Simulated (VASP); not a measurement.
# CaO in VASP: further runs

One slab, CaO, is run at these levels: PBE; tasks: work function.

Everything below comes from runs of VASP 6.6.1. Logs are shortened: lines on timing, memory, paths and dates and some standing lists are left out, and cuts for length are marked.

**1. The slab as given**

The cell holds a slab with vacuum, 22 atoms: a = 3.421 Å, b = 4.838 Å, c = 31.105 Å, α = 90.00°, β = 90.00°, γ = 90.00°.

The cell was built by a generator and needn't be a form met in nature.

**2. Work function, PBE**

INCAR

```
PREC = Accurate
ENCUT = 520
EDIFF = 1E-6
ISMEAR = 0
SIGMA = 0.03
LREAL = F
LASPH = T
NELM = 100
ALGO = Fast
ISIF = 2
LWAVE = F
LCHARG = T
LDIPOL = T
IDIPOL = 3
DIPOL = 0.5 0.5 0.500
GGA = PE
LVHAR = T
LVACPOTAV = T
KPAR = 8
```

KPOINTS

```
regular mesh
0
Gamma
  8 5 1
```

POSCAR

```
CaO                                     
1.0
    3.4209260200      0.0000000000      0.0000000000
    0.0000000000      4.8379200000      0.0000000000
    0.0000000000      0.0000000000     31.1046787000
  Ca              O             
    11    11
Direct
     0.0000000000000000    0.0000000000000000    0.2279952683878062
     0.5000000000000000    0.5000000000000000    0.2770879409406289
     1.0000000000000000    0.0000000000000000    0.3353659805544940
     0.5000000000000000    0.5000000000000000    0.3893535424677200
     0.0000000000000000    0.0000000000000000    0.4449584999851328
     0.5000000000000000    0.5000000000000000    0.4999983700000001
     0.0000000000000000    0.0000000000000000    0.5550382400148675
     0.5000000000000000    0.5000000000000000    0.6106464575322796
     0.0000000000000000    0.0000000000000000    0.6646340194455057
     0.5000000000000000    0.5000000000000000    0.7229120590593713
     0.0000000000000000    0.0000000000000000    0.7720047316121940
     0.0000000000000000    0.5000000000000000    0.2289483610874342
     0.5000000000000000    0.0000000000000000    0.2764929149149853
     0.0000000000000000    0.5000000000000000    0.3358945679317214
     0.5000000000000000    1.0000000000000000    0.3890159180349078
     0.0000000000000000    0.5000000000000000    0.4451285708107788
     0.5000000000000000    0.0000000000000000    0.4999983700000001
     1.0000000000000000    0.5000000000000000    0.5548681691892214
     0.5000000000000000    1.0000000000000000    0.6109840819650920
     1.0000000000000000    0.5000000000000000    0.6641054320682785
     0.5000000000000000    1.0000000000000000    0.7235070850850146
     1.0000000000000000    0.5000000000000000    0.7710516389125656
```

Potentials or basis: VASP PAW PBE potentials, release 64 (Ca_sv, O).

Command:

```sh
$ cat potpaw_PBE.64/Ca_sv/POTCAR potpaw_PBE.64/O/POTCAR > POTCAR
$ mpirun -np 8 vasp_std > vasp.out
```

OUTCAR:

```text
PREC = Accurate
   ENCUT = 520
   EDIFF = 1E-6
   ISMEAR = 0
   LREAL = F
   LASPH = T
   NELM = 100
   ISIF = 2
   GGA = PE

 ion  position               nearest neighbor table
   1  0.000  0.000  0.228-  13 2.28  13 2.28  12 2.42  12 2.42
   2  0.500  0.500  0.277-  12 2.27  12 2.27  13 2.42  13 2.42  14 2.50  14 2.50
   3  0.000  0.000  0.335-  15 2.39  15 2.39  14 2.42  14 2.42  13 2.51  13 2.51
   4  0.500  0.500  0.389-  14 2.39  14 2.39  15 2.42  15 2.42  16 2.44  16 2.44
   5  0.000  0.000  0.445-  16 2.42  16 2.42  17 2.42  17 2.42  15 2.44  15 2.44
   6  0.500  0.500  0.500-  16 2.42  18 2.42  16 2.42  18 2.42  17 2.42  17 2.42
   7  0.000  0.000  0.555-  18 2.42  18 2.42  17 2.42  17 2.42  19 2.44  19 2.44
   8  0.500  0.500  0.611-  20 2.39  20 2.39  19 2.42  19 2.42  18 2.44  18 2.44
   9  0.000  0.000  0.665-  19 2.39  19 2.39  20 2.42  20 2.42  21 2.51  21 2.51
  10  0.500  0.500  0.723-  22 2.27  22 2.27  21 2.42  21 2.42  20 2.50  20 2.50
  11  0.000  0.000  0.772-  21 2.28  21 2.28  22 2.42  22 2.42
  12  0.000  0.500  0.229-   2 2.27   2 2.27   1 2.42   1 2.42
  13  0.500  0.000  0.276-   1 2.28   1 2.28   2 2.42   2 2.42   3 2.51   3 2.51
  14  0.000  0.500  0.336-   4 2.39   4 2.39   3 2.42   3 2.42   2 2.50   2 2.50
  15  0.500  0.000  0.389-   3 2.39   3 2.39   4 2.42   4 2.42   5 2.44   5 2.44
  16  0.000  0.500  0.445-   6 2.42   6 2.42   5 2.42   5 2.42   4 2.44   4 2.44
  17  0.500  0.000  0.500-   6 2.42   6 2.42   7 2.42   5 2.42   5 2.42   7 2.42
  18  0.000  0.500  0.555-   6 2.42   6 2.42   7 2.42   7 2.42   8 2.44   8 2.44
  19  0.500  0.000  0.611-   9 2.39   9 2.39   8 2.42   8 2.42   7 2.44   7 2.44
  20  0.000  0.500  0.664-   8 2.39   8 2.39   9 2.42   9 2.42  10 2.50  10 2.50
  21  0.500  0.000  0.724-  11 2.28  11 2.28  10 2.42  10 2.42   9 2.51   9 2.51
  22  0.000  0.500  0.771-  10 2.27  10 2.27  11 2.42  11 2.42

  LATTYP: Found a simple orthorhombic cell.
 ALAT       =     3.4209260200
 B/A-ratio  =     1.4142135702
 C/A-ratio  =     9.0924733590

  Lattice vectors:

 A1 = (   3.4209260200,   0.0000000000,   0.0000000000)
 A2 = (   0.0000000000,   4.8379200000,   0.0000000000)
 A3 = (   0.0000000000,   0.0000000000,  31.1046787000)

Analysis of symmetry for initial positions (statically):
=====================================================================
 Subroutine PRICEL returns:
 Original cell was already a primitive cell.

 Routine SETGRP: Setting up the symmetry group for a
 simple orthorhombic supercell.

 Subroutine GETGRP returns: Found  8 space group operations
 (whereof  8 operations were pure point group operations)
 out of a pool of  8 trial point group operations.

The static configuration has the point symmetry D_2h.

Analysis of symmetry for dynamics (positions and initial velocities):
=====================================================================
 Subroutine PRICEL returns:
 Original cell was already a primitive cell.

 Routine SETGRP: Setting up the symmetry group for a
 simple orthorhombic supercell.

 Subroutine GETGRP returns: Found  8 space group operations
 (whereof  8 operations were pure point group operations)
 out of a pool of  8 trial point group operations.

The dynamic configuration has the point symmetry D_2h.

 Subroutine INISYM returns: Found  8 space group operations
 (whereof  8 operations are pure point group operations),
 and found     1 'primitive' translations

----------------------------------------------------------------------------------------

                                     Primitive cell

  volume of cell :     514.7876

  direct lattice vectors                    reciprocal lattice vectors
     3.420926020  0.000000000  0.000000000     0.292318511  0.000000000  0.000000000
     0.000000000  4.837920000  0.000000000     0.000000000  0.206700400  0.000000000
     0.000000000  0.000000000 31.104678700     0.000000000  0.000000000  0.032149504

  length of vectors
     3.420926020  4.837920000 31.104678700     0.292318511  0.206700400  0.032149504

  position of ions in fractional coordinates (direct lattice)
     0.000000000  0.000000000  0.227995268
     0.500000000  0.500000000  0.277087941
     0.000000000  0.000000000  0.335365981
     0.500000000  0.500000000  0.389353542
     0.000000000  0.000000000  0.444958500
     0.500000000  0.500000000  0.499998370
[... 14 lines left out ...]
     0.500000000  0.000000000  0.723507085
     0.000000000  0.500000000  0.771051639

[... 41 lines left out ...]
     0.036539814  0.041340080  0.032149504

  Shift w.r.t. Gamma in fractional coordinates (k-lattice)
     0.000000000  0.000000000  0.000000000

 Subroutine IBZKPT returns following result:
 ===========================================

 Found     15 irreducible k-points:

 Following reciprocal coordinates:
            Coordinates               Weight
  0.000000  0.000000  0.000000      1.000000
  0.125000  0.000000  0.000000      2.000000
  0.250000  0.000000  0.000000      2.000000
  0.375000  0.000000  0.000000      2.000000
  0.500000  0.000000  0.000000      1.000000
  0.000000  0.200000  0.000000      2.000000
  0.125000  0.200000  0.000000      4.000000
  0.250000  0.200000  0.000000      4.000000
  0.375000  0.200000  0.000000      4.000000
  0.500000  0.200000  0.000000      2.000000
  0.000000  0.400000  0.000000      2.000000
  0.125000  0.400000  0.000000      4.000000
  0.250000  0.400000  0.000000      4.000000
  0.375000  0.400000  0.000000      4.000000
  0.500000  0.400000  0.000000      2.000000
   k-points           NKPTS =     15   k-points in BZ     NKDIM =     15   number of bands    NBANDS=    105
   number of dos      NEDOS =    301   number of ions     NIONS =     22
   total plane-waves  NPLWV = 241920
   dimension x,y,z NGX =    28 NGY =   36 NGZ =  240
   dimension x,y,z NGXF=    56 NGYF=   72 NGZF=  480
   ions per type =              11  11
   NGX,Y,Z   is equivalent  to a cutoff of  13.61, 12.37, 12.83 a.u.
   NGXF,Y,Z  is equivalent  to a cutoff of  27.21, 24.74, 25.65 a.u.
 SYSTEM =  unknown system
   PREC   = accura    normal or accurate (medium, high low for compatibility)
   ISTART =      0    job   : 0-new  1-cont  2-samecut
   ICHARG =      2    charge: 1-file 2-atom 10-const
   ISPIN  =      1    spin polarized calculation?
   LNONCOLLINEAR =      F non collinear calculations
   LSORBIT =      F    spin-orbit coupling
   LASPH  =      T    aspherical Exc in radial PAW
   ENCUT  =  520.0 eV  38.22 Ry    6.18 a.u.   6.36  9.00 57.83*2*pi/ulx,y,z
   NELM   =    100;   NELMIN=  2; NELMDL= -5     # of ELM steps
   EDIFF  = 0.1E-05   stopping-criterion for ELM
   LREAL  =      F    real-space projection
   EDIFFG = 0.1E-04   stopping-criterion for IOM
   NSW    =      0    number of steps for IOM
   IBRION =     -1    ionic relax: 0-MD 1-quasi-New 2-CG
   NFREE  =      0    steps in history (QN), initial steepest desc. (CG)
   ISIF   =      2    stress and relaxation
   ISYM   =      2    0-nonsym 1-usesym 2-fastsym
   POTIM  = 0.5000    time-step for ionic-motion
   TEBEG  =    0.0;   TEEND  =   0.0 temperature during run
   PSTRESS=    0.0 pullay stress
   NELECT =     176.0000    total number of electrons
   NUPDOWN=      -1.0000    fix difference up-down
   EMIN   =  10.00;   EMAX   =-10.00  energy-range for DOS
   EFERMI =   0.00;   METHOD = LEGACY
   ISMEAR =     0;   SIGMA  =   0.03  broadening in eV -4-tet -1-fermi 0-gaus
   EFERMI_NEDOS =   21; number of points for ismear=-14 and -15
   IALGO  =     68    algorithm
   IMIX   =      4    mixing-type and parameters
     AMIX     =   0.40;   BMIX     =  1.00
     AMIX_MAG =   1.60;   BMIX_MAG =  1.00
  volume/ion in A,a.u.               =      23.40       157.91
  Fermi-wavevector in a.u.,A,eV,Ry     =   1.144730  2.163226 17.829163  1.310407
  Thomas-Fermi vector in A             =   2.281421
   LORBIT       =      0    0 simple, 1 ext, 2 COOP (PROOUT), +10 PAW based schemes
   GGA     = PE    functional components
   LHFCALC =     F    Hartree Fock is set to
   AEXX    =    0.0000 exact exchange contribution
   IVDW    =     0    specifies the selected vdW correction
   LEPSILON=     F    determine dielectric tensor
   LRPA    =     F    only Hartree local field effects (RPA)
 non-spin polarized calculation
 RMM-DIIS sequential band-by-band and
 Gauss-broadening in eV      SIGMA  =   0.03
  energy-cutoff  :      520.00
  volume of cell :      514.79
 maximum number of plane-waves:     13926
 NGX is ok and might be reduce to    28
   NGX = 13   NGY = 17   NGZ =115

 number of electron     175.9999944 magnetization

 dipolmoment           0.000000      0.000000      0.001933 electrons x Angstroem

 Free energy of the ion-electron system (eV)
  ---------------------------------------------------
  ext. energy  EPLUGINS =         0.00000000
  ---------------------------------------------------
  free energy    TOTEN  =      -137.83481132 eV

  energy without entropy =     -137.83481132  energy(sigma->0) =     -137.83481132

 E-fermi :   0.4193     XC(G=0):  -6.7641

 val. band max:        0.2570542726   @ k =   0.0000   0.0000   0.0000
 cond. band min:       2.4659437047   @ k =   0.0000   0.0000   0.0000
 fundamental gap:      2.2088894321
 Fermi energy:         0.4192620245

 k-point     1 :       0.0000    0.0000    0.0000
  band No.  band energies     occupation
      1     -38.9693      2.00000
      2     -38.9481      2.00000
      3     -38.2224      2.00000
      4     -38.2013      2.00000
      5     -38.0627      2.00000
      6     -38.0320      2.00000
[... 1534 lines left out ...]
     99       6.4591      0.00000
    100       6.4860      0.00000
 [bands above 100 left out]

------------------------ aborting loop because EDIFF is reached ----------------------------------------

  FORCE on cell =-STRESS in cart. coord.  units (eV):
  Direction    XX          YY          ZZ          XY          YZ          ZX
  --------------------------------------------------------------------------------------
  -------------------------------------------------------------------------------------
  Total        5.0282938     -7.9587979     -0.7883957      0.0000000      0.0000000      0.0000000
  in kB       15.6495965    -24.7702262     -2.4537299      0.0000000      0.0000000      0.0000000
  external PRESSURE =      -3.8581199 kB  Pullay stress =       0.0000000 kB

 VOLUME and BASIS-vectors are now :
 -----------------------------------------------------------------------------
  energy-cutoff  :      520.00
  volume of cell :      514.79
      direct lattice vectors                 reciprocal lattice vectors
     3.420926020  0.000000000  0.000000000     0.292318511  0.000000000  0.000000000
     0.000000000  4.837920000  0.000000000     0.000000000  0.206700400  0.000000000
     0.000000000  0.000000000 31.104678700     0.000000000  0.000000000  0.032149504

 POSITION                                       TOTAL-FORCE (eV/Angst)
 -----------------------------------------------------------------------------------
      0.00000      0.00000      7.09172        -0.000000      0.000000      0.012055
      1.71046      2.41896      8.61873        -0.000000      0.000000      0.002631
      0.00000      0.00000     10.43145         0.000000      0.000000      0.006102
      1.71046      2.41896     12.11072         0.000000      0.000000     -0.000750
      0.00000      0.00000     13.84029        -0.000000      0.000000      0.005552
      1.71046      2.41896     15.55229        -0.000000      0.000000     -0.000000
[... 14 lines left out ...]
      1.71046      0.00000     22.50446        -0.000000     -0.000000     -0.008572
      0.00000      2.41896     23.98331        -0.000000      0.000000     -0.001817
 -----------------------------------------------------------------------------------
    total drift:                                0.000000      0.000000      0.487807

  FREE ENERGIE OF THE ION-ELECTRON SYSTEM (eV)
  ---------------------------------------------------
  free  energy   TOTEN  =      -137.8348113165 eV

  energy  without entropy=     -137.8348113165  energy(sigma->0) =     -137.83481132

 vacuum level on the upper side and lower side of the slab         3.904         3.883
```

It took 5.3 min on 8 MPI ranks of Intel Xeon 6975P-C (Granite Rapids), shared host; peak memory 0.89 GiB.

What came out:

| Item | Value |
| --- | --- |
| Free energy | -137.8348 eV |
| Largest force | 0.012 eV/Å |
| Band gap on the k mesh | 2.21 eV, direct |
| Ionisation potential of the upper face | 3.65 eV |

Forces on the atoms (eV/Å):
```
Ca   0.000  0.000  0.012
Ca   0.000  0.000  0.003
Ca   0.000  0.000  0.006
Ca   0.000  0.000 -0.001
Ca   0.000  0.000  0.006
Ca   0.000  0.000  0.000
Ca   0.000  0.000 -0.006
Ca   0.000  0.000  0.001
Ca   0.000  0.000 -0.006
Ca   0.000  0.000 -0.003
Ca   0.000  0.000 -0.012
O    0.000  0.000  0.002
O    0.000  0.000  0.009
O    0.000  0.000  0.001
O    0.000  0.000  0.005
O    0.000  0.000 -0.003
O    0.000  0.000  0.000
O    0.000  0.000  0.003
O    0.000  0.000 -0.005
O    0.000  0.000 -0.001
O    0.000  0.000 -0.009
O    0.000  0.000 -0.002
```

Levels at points of the mesh, in eV from the valence-band top:
```tsv
k point	band 84	band 85	band 86	band 87	band 88	band 89	band 90	band 91	band 92	band 93
(0.00, 0.00, 0.00)	-0.45	-0.41	-0.39	-0.02	0.00	2.21	2.24	3.21	3.59	3.98
(0.50, 0.00, 0.00)	-0.68	-0.46	-0.44	-0.26	-0.24	3.16	3.24	3.48	3.60	3.94
```

As with any semilocal functional, this PBE gap is likely too small.

(Continued in part 2 of 2.)
